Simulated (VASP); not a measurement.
The system is PtRh.

```
CELL_PARAMETERS angstrom
0.00000 2.58333 2.58333
2.58333 0.00000 2.58333
2.58333 2.58333 0.00000
ATOMIC_POSITIONS crystal
Rh 0.50000 0.50000 0.50000
Pt 0.00000 0.00000 0.00000
```

The cell was built by a generator and needn't be a form met in nature.

| Property | Result |
| --- | --- |
| Program | VASP 6.6.1 |
| Task | relaxation of cell and atoms |
| Functional | PBEsol |
| Potentials or basis | VASP PAW PBE potentials, release 64 (Rh_pv, Pt) |
| Cutoff | 600 eV |
| k mesh | 9 × 9 × 9 |
| Occupations | fermi-dirac, width 0.05 eV |
| Spin | no spin polarisation |

At the start: pressure -8.2 GPa; volume 17.24 Å³/atom.

**Question.** Where does the relaxation end?

**Answer.** Over 4 steps the energy falls by 19.3 meV/atom and the volume is 16.53 Å³/atom (-4.1 %); space group Fm-3m (No. 225, to 0.05 Å).

The path:
```csv
step,energy change (eV),largest force (eV/Å),pressure (GPa),volume (Å³)
1,0.0000,0.0000,-8.19,34.48
2,0.1487,0.0000,23.67,30.27
3,-0.0385,0.0000,-0.23,33.08
4,-0.0385,0.0000,-0.06,33.05
```

Final structure:
```yaml
crystal:
  lattice:
    - [0.00000, 2.54716, 2.54716]
    - [2.54716, 0.00000, 2.54716]
    - [2.54716, 2.54716, 0.00000]
  atoms:
    - { symbol: Rh, position: [0.50000, 0.50000, 0.50000] }
    - { symbol: Pt, position: [0.00000, 0.00000, 0.00000] }
```

Caveat: the PAW data sets were made with another functional, which shifts forces and pressure a little.

Run time: the PBEsol cell relaxation behind this (2 atoms in its input) took 69 s of wall time on one MPI rank of Intel Xeon 6975P-C (Granite Rapids). Launch command: `mpirun -np 1 vasp_std > vasp.out`. The host was shared with other jobs, which can slow a run.
